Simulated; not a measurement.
# PbS (rocksalt): from the first guess to the electronic structure

What volume does PbS (rocksalt) take, and is it a metal or an insulator at this level? The pressure is brought towards zero step by step, and the electronic structure follows.

Program: an electronic-structure code. Level of theory: DFT PBEsol, scalar-relativistic, plane waves, PAW. These are calculated values, not measurements.

**The experiment to reproduce.**

A printed reference work, textbook reports, for a bulk crystal of PbS at 300 K: lattice constant a 5.9362 Å.

The runs below are set against these values where they give the same quantity.

**1. The starting structure**

The structure is cubic, space group Fm-3m (No. 225). Conventional cell: a = 5.950 Å, b = 5.950 Å, c = 5.950 Å, α = 90.00°, β = 90.00°, γ = 90.00°. Pb (site symmetry m-3m) has 6 S at 2.97 Å as nearest neighbours. S (site symmetry m-3m) has 6 Pb at 2.97 Å as nearest neighbours.

Structure file:

```cif
data_structure
_symmetry_space_group_name_H-M 'P 1'
_symmetry_Int_Tables_number 1
_cell_length_a 4.2071
_cell_length_b 4.2071
_cell_length_c 4.2071
_cell_angle_alpha 60.000
_cell_angle_beta 60.000
_cell_angle_gamma 60.000
_cell_volume 52.65
loop_
_atom_site_label
_atom_site_type_symbol
_atom_site_fract_x
_atom_site_fract_y
_atom_site_fract_z
_atom_site_occupancy
Pb1 Pb 0.50000 0.50000 0.50000 1
S1 S 0.00000 0.00000 0.00000 1
```

**2. At the starting volume**

The input, input.yaml:

```yaml
crystal:
  lattice:
    - [0.0, 2.9748517449, 2.9748517449]
    - [2.9748517449, 0.0, 2.9748517449]
    - [2.9748517449, 2.9748517449, 0.0]
  atoms:
    - { symbol: Pb, position: [0.5, 0.5, 0.5] }
    - { symbol: S, position: [0.0, 0.0, 0.0] }
basis:
  ecutwfc: 420
  ecutrho_ratio: 4
kpoints:
  mp_grid: { grid: [10, 10, 10] }
hamiltonian:
  xc: pbesol
scf:
  occupations: { method: gaussian, width: 0.05 }
output:
  forces: true
  stress: true
  eigenvalues: true
```

Standard output, shortened:

```text
Warning: RAYON_NUM_THREADS=4 ignored (pool sized by the plan → 4); use --threads N
[...]
Pseudopotentials: kind: paw
Pseudopotential: Pb, paw, valence charge 14, recommended cutoff 420 eV (normal), Pb.paw
Pseudopotential: S, paw, valence charge 6, recommended cutoff 420 eV (normal), S.paw
Functional definition: PBEsol
[...]
Crystal: 2 atoms, lattice volume = 52.653 Å³
Basis set: ecut = 420 eV, 965 PW (Γ), exchange–correlation on 60×60×60 points (8 copies of the dense FFT grid, shifted against one another)
Bands: 14, of which v1, the nominal top of the filled ones, is band 10 counted from 1 (9 counted from 0)
Symmetry: 48 space group operations
Space group: Fm-3m (ITA 225), of the structure as read, at distance tolerance 3.7e-5 Å
k-points: 47 of 1000
[...]
SCF iter   1: F=—  HF=-12640.926124 eV  |F-HF|=—  |Δ(HF+E_count)|=         —  Δρ=4.03e-3  dr2=1.63e-2  ethr=1.77e-3  ⟨swp⟩=6.1  Hψ=3907  notcnv=0
[...]
SCF iter   6: F=-12640.919864 eV  HF=-12640.919864 eV  |F-HF|=5.23e-8  |Δ(HF+E_count)|=   1.16e-6  Δρ=9.64e-6  dr2=5.69e-8  ethr=5.00e-10  ⟨swp⟩=5.0  Hψ=3547  notcnv=0
[...]
SCF converged after 6 iterations
Free energy (F): -12640.919864 eV
[...]
E sigma→0 (E₀):  -12640.919864 eV
Entropy (-TS):   -0.000000 eV (-0.000 meV/atom)
Fermi energy:    8.304021 eV
[...]
--- Forces (eV/Å), atoms counted from 1 ---
  atom   1  Pb     0.00000000    -0.00000000    -0.00000000
  atom   2  S     -0.00000000     0.00000000     0.00000000
[...]
--- Stress (GPa, compression-positive) ---
       -1.347869       0.000000      -0.000000
        0.000000      -1.347869      -0.000000
        0.000000       0.000000      -1.347869
  P = ⅓ Tr σ = -1.3479 GPa (-13.479 kbar)
--- Band table (eV; the first three rows and the last of 47) ---
  k-point 0: bands = ["-8.5726", "-8.5726", "-8.5726", "-8.5601", "-8.5601", "-5.3501", "2.1031", "6.0432", "6.0432", "6.0432", "13.3062", "13.3062", "13.3062", "14.7970"]
[...]
```

Run time: 1.2 s. Hardware: 4 threads of an Arm CPU, shared host; peak memory 0.34 GiB.

This gives: volume 26.327 Å³/atom, pressure -1.35 GPa, mesh gap 0.28 eV.

**3. Volume 26.090 Å³/atom**

input.yaml: that of step 2 with these lines changed.

```diff
@@ -2,5 +2,5 @@
   lattice:
-    - [0.0, 2.9748517449, 2.9748517449]
-    - [2.9748517449, 0.0, 2.9748517449]
-    - [2.9748517449, 2.9748517449, 0.0]
+    - [0.0, 2.965914455, 2.965914455]
+    - [2.965914455, 0.0, 2.965914455]
+    - [2.965914455, 2.965914455, 0.0]
   atoms:
```

Standard output, shortened:

```text
Warning: RAYON_NUM_THREADS=4 ignored (pool sized by the plan → 4); use --threads N
[...]
Pseudopotentials: kind: paw
Pseudopotential: Pb, paw, valence charge 14, recommended cutoff 420 eV (normal), Pb.paw
Pseudopotential: S, paw, valence charge 6, recommended cutoff 420 eV (normal), S.paw
Functional definition: PBEsol
[...]
Crystal: 2 atoms, lattice volume = 52.180 Å³
Basis set: ecut = 420 eV, 965 PW (Γ), exchange–correlation on 60×60×60 points (8 copies of the dense FFT grid, shifted against one another)
Bands: 14, of which v1, the nominal top of the filled ones, is band 10 counted from 1 (9 counted from 0)
Symmetry: 48 space group operations
Space group: Fm-3m (ITA 225), of the structure as read, at distance tolerance 3.7e-5 Å
k-points: 47 of 1000
[...]
SCF iter   1: F=—  HF=-12640.929397 eV  |F-HF|=—  |Δ(HF+E_count)|=         —  Δρ=4.06e-3  dr2=1.64e-2  ethr=1.77e-3  ⟨swp⟩=6.2  Hψ=3914  notcnv=0
[...]
SCF iter   6: F=-12640.923113 eV  HF=-12640.923113 eV  |F-HF|=1.57e-8  |Δ(HF+E_count)|=   1.23e-6  Δρ=6.22e-6  dr2=1.92e-8  ethr=5.00e-10  ⟨swp⟩=4.8  Hψ=3605  notcnv=0
[...]
SCF converged after 6 iterations
Free energy (F): -12640.923113 eV
[...]
E sigma→0 (E₀):  -12640.923113 eV
Entropy (-TS):   -0.000000 eV (-0.000 meV/atom)
Fermi energy:    8.439082 eV
[...]
--- Forces (eV/Å), atoms counted from 1 ---
  atom   1  Pb     0.00000000    -0.00000000     0.00000000
  atom   2  S     -0.00000000     0.00000000     0.00000000
[...]
--- Stress (GPa, compression-positive) ---
       -0.848817      -0.000000       0.000000
        0.000000      -0.848817      -0.000000
       -0.000000       0.000000      -0.848817
  P = ⅓ Tr σ = -0.8488 GPa (-8.488 kbar)
--- Band table (eV; the first three rows and the last of 47) ---
  k-point 0: bands = ["-8.4460", "-8.4460", "-8.4460", "-8.4338", "-8.4338", "-5.2901", "2.2609", "6.1401", "6.1401", "6.1401", "13.4742", "13.4742", "13.4742", "14.9155"]
[...]
```

Wall time 1.2 s (4 threads of an Arm CPU, shared host); peak memory 0.34 GiB.

Result: volume 26.090 Å³/atom, pressure -0.85 GPa, mesh gap 0.25 eV.

**4. Next volume: 25.713 Å³/atom**

input.yaml: that of step 3 with these lines changed.

```diff
@@ -2,5 +2,5 @@
   lattice:
-    - [0.0, 2.965914455, 2.965914455]
-    - [2.965914455, 0.0, 2.965914455]
-    - [2.965914455, 2.965914455, 0.0]
+    - [0.0, 2.9515570989, 2.9515570989]
+    - [2.9515570989, 0.0, 2.9515570989]
+    - [2.9515570989, 2.9515570989, 0.0]
   atoms:
```

Standard output, shortened:

```text
Warning: RAYON_NUM_THREADS=4 ignored (pool sized by the plan → 4); use --threads N
[...]
Pseudopotentials: kind: paw
Pseudopotential: Pb, paw, valence charge 14, recommended cutoff 420 eV (normal), Pb.paw
Pseudopotential: S, paw, valence charge 6, recommended cutoff 420 eV (normal), S.paw
Functional definition: PBEsol
[...]
Crystal: 2 atoms, lattice volume = 51.426 Å³
Basis set: ecut = 420 eV, 965 PW (Γ), exchange–correlation on 60×60×60 points (8 copies of the dense FFT grid, shifted against one another)
Bands: 14, of which v1, the nominal top of the filled ones, is band 10 counted from 1 (9 counted from 0)
Symmetry: 48 space group operations
Space group: Fm-3m (ITA 225), of the structure as read, at distance tolerance 3.7e-5 Å
k-points: 47 of 1000
[...]
SCF iter   1: F=—  HF=-12640.931515 eV  |F-HF|=—  |Δ(HF+E_count)|=         —  Δρ=4.16e-3  dr2=1.68e-2  ethr=1.77e-3  ⟨swp⟩=6.3  Hψ=3921  notcnv=0
[...]
SCF iter   6: F=-12640.925137 eV  HF=-12640.925137 eV  |F-HF|=9.67e-9  |Δ(HF+E_count)|=   8.04e-7  Δρ=5.08e-6  dr2=1.27e-8  ethr=5.00e-10  ⟨swp⟩=4.5  Hψ=3549  notcnv=0
[...]
SCF converged after 6 iterations
Free energy (F): -12640.925137 eV
[...]
E sigma→0 (E₀):  -12640.925135 eV
Entropy (-TS):   -0.000005 eV (-0.003 meV/atom)
Fermi energy:    8.659925 eV
[...]
--- Forces (eV/Å), atoms counted from 1 ---
  atom   1  Pb     0.00000000    -0.00000000    -0.00000000
  atom   2  S     -0.00000000     0.00000000     0.00000000
[...]
--- Stress (GPa, compression-positive) ---
       -0.001192      -0.000000       0.000000
       -0.000000      -0.001192      -0.000000
        0.000000      -0.000000      -0.001192
  P = ⅓ Tr σ = -0.0012 GPa (-0.012 kbar)
--- Band table (eV; the first three rows and the last of 47) ---
  k-point 0: bands = ["-8.2401", "-8.2401", "-8.2401", "-8.2284", "-8.2284", "-5.1924", "2.5188", "6.2983", "6.2983", "6.2983", "13.7482", "13.7482", "13.7482", "15.1087"]
[...]
```

It took 1.2 s on 4 threads of an Arm CPU, shared host; peak memory 0.34 GiB.

Result: volume 25.713 Å³/atom, pressure 0.00 GPa, mesh gap 0.19 eV.

**5. Pressure against volume so far**

```tsv
step	level	mesh	relaxed	volume (Å³/atom)	pressure (GPa)
2	PBEsol	10×10×10	nothing	26.327	-1.35
3	PBEsol	10×10×10	nothing	26.090	-0.85
4	PBEsol	10×10×10	nothing	25.713	0.00
```

The cell before and after:

| cell as typed | before | after | change |
| --- | --- | --- | --- |
| a (Å) | 4.207 | 4.174 | -0.8 % |
| b (Å) | 4.207 | 4.174 | -0.8 % |
| c (Å) | 4.207 | 4.174 | -0.8 % |
| volume (Å³/atom) | 26.327 | 25.713 | -2.3 % |
| shortest distance (Å) | 2.975 | 2.952 | -0.8 % |
| space group | Fm-3m | Fm-3m | same |

**6. Bands and density of states at the final cell**

input.yaml: that of step 4 with these lines changed.

```diff
@@ -13,2 +13,7 @@
   mp_grid: { grid: [10, 10, 10] }
+  band_path:
+    path:
+      - [[0.0, 0.0, 0.0], [0.5, 0.0, 0.5], [0.625, 0.25, 0.625]]
+      - [[0.375, 0.375, 0.75], [0.0, 0.0, 0.0], [0.5, 0.5, 0.5], [0.5, 0.25, 0.75], [0.5, 0.0, 0.5]]
+    npoints: 14
 hamiltonian:
@@ -17,2 +22,3 @@
   occupations: { method: gaussian, width: 0.05 }
+  n_extra_bands: 11
 output:
@@ -21 +27,4 @@
   eigenvalues: true
+  populations: true
+  dos: { projected: true, de: 0.02, nscf_kmesh: { grid: [15, 15, 15] } }
+  bader: false
```

Standard output:

```text
Warning: RAYON_NUM_THREADS=4 ignored (pool sized by the plan → 4); use --threads N
scf.n_extra_bands = 11 over 10 filled bands (N_el = 20.0): the run solves 21 bands
Engine: dft, aarch64-unknown-linux-gnu
Pseudopotentials: kind: paw
Pseudopotential: Pb, paw, valence charge 14, recommended cutoff 420 eV (normal), Pb.paw
Pseudopotential: S, paw, valence charge 6, recommended cutoff 420 eV (normal), S.paw
Functional definition: PBEsol
  exchange = pbesol_x
  correlation = pbesol_c
Crystal: 2 atoms, lattice volume = 51.426 Å³
Basis set: ecut = 420 eV, 965 PW (Γ), exchange–correlation on 60×60×60 points (8 copies of the dense FFT grid, shifted against one another)
Bands: 21, of which v1, the nominal top of the filled ones, is band 10 counted from 1 (9 counted from 0)
Symmetry: 48 space group operations
Space group: Fm-3m (ITA 225), of the structure as read, at distance tolerance 3.7e-5 Å
k-points: 47 of 1000
Non-local potential: Pb, projectors of the file, l = 0: 2, l = 1: 2, l = 2: 2, l = 3: 2
Non-local potential: S, projectors of the file, l = 0: 2, l = 1: 2, l = 2: 2
PAW form: soft (Blöchl's): semilocal exchange-correlation on the pseudo side does not see the compensation charge
PAW frozen core: Pb, regenerated for the run's functional, and the local potential with it (the file was generated under x = pbe(κ = 0.804, μ = 0.2195149727645171), c = pbe(β = 0.06672455060314922))
PAW frozen core: S, regenerated for the run's functional, and the local potential with it (the file was generated under x = pbe(κ = 0.804, μ = 0.2195149727645171), c = pbe(β = 0.06672455060314922))
PAW one-centre angular grid: Pb, 590 points (default); XC on 64 Gauss nodes
PAW one-centre angular grid: S, 110 points (default); XC on 64 Gauss nodes
Initial density: superposition of atomic densities (neutral atoms: chi_scale 0, normalization atom), corrected by the library's trained network
Initial wavefunctions: pseudopotential atomic-orbital guess
Functional: x = pbesol(κ = 0.804, μ = 0.12345679012345678), c = pbesol(β = 0.046)
SCF iter   1: F=—  HF=-12640.930753 eV  |F-HF|=—  |Δ(HF+E_count)|=         —  Δρ=4.18e-3  dr2=1.71e-2  ethr=1.77e-3  ⟨swp⟩=7.1  Hψ=5696  notcnv=0  defer=17
preconditioner: auto → none  [insulator: Δε(μ)=0.137 eV  Ē_g=20.616 eV  σ=0.050 eV  W_gap=0.95  n_scr=14 (ndim 8)  ℏωp=23.2 eV  f_vac=0.000  D(μ)=0.03/eV (n_scr^D=0)  ε∞_Penn≈2.3]
SCF iter   2: F=—  HF=-12640.926115 eV  |F-HF|=—  |Δ(HF+E_count)|=   4.64e-3  Δρ=1.92e-3  dr2=3.67e-3  ethr=8.57e-5  ⟨swp⟩=1.3  Hψ=1382  notcnv=0  defer=146
SCF iter   3: F=—  HF=-12640.925160 eV  |F-HF|=—  |Δ(HF+E_count)|=   9.56e-4  Δρ=2.99e-4  dr2=6.92e-5  ethr=1.83e-5  ⟨swp⟩=2.1  Hψ=870  notcnv=0  defer=146
SCF iter   4: F=—  HF=-12640.925147 eV  |F-HF|=—  |Δ(HF+E_count)|=   1.22e-5  Δρ=2.10e-4  dr2=2.04e-5  ethr=3.46e-7  ⟨swp⟩=2.0  Hψ=1192  notcnv=0  defer=146
SCF iter   5: F=—  HF=-12640.925137 eV  |F-HF|=—  |Δ(HF+E_count)|=   1.00e-5  Δρ=2.65e-5  dr2=2.82e-7  ethr=1.02e-7  ⟨swp⟩=2.0  Hψ=1063  notcnv=0  defer=146
SCF iter   6: F=-12640.925137 eV  HF=-12640.925137 eV  |F-HF|=2.88e-9  |Δ(HF+E_count)|=   6.81e-8  Δρ=2.76e-6  dr2=2.57e-9  ethr=5.00e-10  ⟨swp⟩=10.2  Hψ=5718  notcnv=0
SCF 1 converged in 6 iterations: F = -12640.925137 eV  dr2 = 2.57e-9
NSCF: frozen V_eff on 86 k-points
NSCF: frozen V_eff on 120 k-points
SCF converged after 6 iterations
Free energy (F): -12640.925137 eV
Harris-Foulkes:  -12640.925137 eV  (|F-HF|=2.88e-9)
Internal energy: -12640.925132 eV  (E = F + TS)
E sigma→0 (E₀):  -12640.925135 eV
Entropy (-TS):   -0.000005 eV (-0.003 meV/atom)
Fermi energy:    8.659874 eV
--- Per-component energies (eV) ---
  E_band       = -53.767388
  E_kinetic    = 393.578882
  E_local      = -1212.064427  (includes V_loc(G=0)·N_el)
  E_nonlocal   = 380.821275
  E_hartree    = 470.359311
  E_xc         = -315.669744
  E_vxc        = -220.598080  (∫ρ·V_xc dr)
  E_paw        = -10837.440993  (= ΣΔE_a)
  E_vpaw       = -336.222236  (= ΣTr[D̂ρ^β])
  E_aug_tail   = 0.000049  (compensation charges beyond the density's cutoff)
  E_ewald      = -1520.633551
  E_core_change = 0.124066  (= ΣΔE_core)
  E_smearing   = -0.000005  (= −TS)
  E_closure    = 0.000000  (closes the sum)
  Σ components = -12640.925137   (vs F -12640.925137, Δ=0.00e0)
--- Forces (eV/Å), atoms counted from 1 ---
  atom   1  Pb     0.00000000    -0.00000000     0.00000000
  atom   2  S     -0.00000000    -0.00000000    -0.00000000
  max |Σ_I F_I| component: 1.68e-28 eV/Å
--- Stress (GPa, compression-positive) ---
       -0.001299       0.000000       0.000000
        0.000000      -0.001299       0.000000
        0.000000       0.000000      -0.001299
  P = ⅓ Tr σ = -0.0013 GPa (-0.013 kbar)
--- Band table (eV; the first three rows and the last of 47) ---
  k-point 0: bands = ["-8.2404", "-8.2404", "-8.2404", "-8.2287", "-8.2287", "-5.1924", "2.5187", "6.2982", "6.2982", "6.2982", "13.7481", "13.7481", "13.7481", "15.1087", "15.1087", "15.1087", "16.9392", "17.5315", "17.5315", "17.7559", "28.5440"]
  k-point 1: bands = ["-8.2400", "-8.2383", "-8.2383", "-8.2293", "-8.2293", "-5.1036", "2.1993", "6.3259", "6.3259", "6.5400", "12.8149", "13.1712", "13.1712", "15.0831", "15.3693", "15.3693", "17.8141", "18.2192", "18.2192", "18.6044", "27.2369"]
  k-point 2: bands = ["-8.2433", "-8.2433", "-8.2390", "-8.2204", "-8.2204", "-4.8483", "1.4534", "6.4069", "6.4069", "7.0610", "11.4317", "12.1655", "12.1655", "15.0828", "15.9484", "15.9484", "19.4357", "19.7380", "19.7380", "20.4796", "25.4785"]
  k-point 46: bands = ["-8.3565", "-8.2373", "-8.2240", "-8.2082", "-8.1743", "-3.3867", "0.5677", "3.6935", "4.2413", "7.1453", "11.0695", "12.8441", "13.4195", "15.8369", "17.5127", "20.3586", "20.5755", "21.4138", "22.6762", "23.1927", "23.7237"]
--- Löwdin populations: 2 sites ---
  site symbol       q [e]
     0     Pb     13.5175
     1      S      6.4199
  spilling = 0.003130 (of n_electrons = 20.000000)
```

Run time: 4.2 s. Hardware: 4 threads of an Arm CPU, shared host; peak memory 0.35 GiB.

In short: volume 25.713 Å³/atom, pressure 0.00 GPa, gap on the mesh 0.19 eV.

Band energies at the corners of the path (eV from the valence-band top), the three nearest on each side:

```tsv
point	filled	empty
Γ	-2.27 -2.27 -2.27	5.19 5.19 5.19
X	-5.40 -3.58 -3.58	3.62 5.55 5.68
U	-4.97 -3.07 -2.59	3.23 4.08 5.00
K	-4.97 -3.07 -2.59	3.23 4.08 5.00
L	-1.86 -1.86 0.00	0.19 1.84 1.84
W	-4.61 -4.61 -1.07	2.08 4.57 4.57
```

Highest filled and lowest empty level along the path:

```tsv
distance (1/Å)	highest filled (eV)	lowest empty (eV)
0.00	-2.27	5.19
0.23	-1.60	3.35
0.46	-1.30	2.04
0.68	-3.15	3.50
0.91	-3.52	3.69
1.09	-3.58	3.63
1.17	-3.48	3.67
1.25	-3.28	3.70
1.33	-3.01	3.61
1.41	-2.70	3.35
1.52	-2.24	2.82
1.76	-1.09	1.54
2.01	-0.61	1.34
2.25	-1.47	3.00
2.49	-2.20	4.93
2.70	-2.14	4.63
2.90	-1.62	3.15
3.10	-1.03	1.84
3.29	-0.49	0.84
3.49	0.00	0.19
3.65	-0.56	0.67
3.81	-0.99	1.27
3.98	-1.07	1.70
4.14	-1.07	2.01
4.28	-1.12	2.15
4.40	-1.71	2.87
4.51	-2.50	3.91
4.62	-3.18	3.72
4.74	-3.56	3.63
```

The density of states, summed over windows 1 eV wide (valence-band top at zero):

```tsv
from	to	total	S 3p	Pb 6p
-7	-6	0.07	0.01	0.00
-6	-5	0.10	0.05	0.05
-5	-4	0.73	0.42	0.27
-4	-3	1.60	1.09	0.44
-3	-2	1.94	1.53	0.31
-2	-1	1.25	0.90	0.14
-1	0	0.37	0.25	0.04
0	1	0.14	0.02	0.09
1	2	0.92	0.10	0.65
2	3	1.33	0.18	1.01
3	4	1.79	0.36	1.09
```

Below -7 eV the file holds 1.9 more states, down to its end at -10 eV.

**7. What came out**

| quantity | value |
| --- | --- |
| space group | Fm-3m (No. 225) |
| conventional cell | a = 5.903 Å, b = 5.903 Å, c = 5.903 Å, α = 90.00°, β = 90.00°, γ = 90.00° |
| volume | 25.713 Å³/atom |
| pressure | 0.00 GPa |
| gap | 0.19 eV on the path, direct |

What this shows: From the first run shown, the volume went from 26.33 to 25.71 Å³/atom (-2.3 %) in 3 runs, where the pressure is zero within 0.01 GPa. It has a direct gap of 0.19 eV on the path (valence top at L, conduction bottom at L); the top 1 eV of the valence band is led by S 3p (67 % of the projected weight), the lowest 1.5 eV of the conduction band by Pb 6p (72 % of the projected weight). It is the Kohn-Sham gap of a semilocal functional; such gaps usually fall short of measured ones. A measured lattice constant a of PbS is 5.9362 Å (300 K; a printed reference work, textbook); the calculated 5.903 Å misses it by -0.6 %. The calculation is for 0 K without zero-point motion. Spin–orbit coupling is left out, though the cell holds Pb; in elements this heavy it can shift levels and gaps by tenths of an eV.
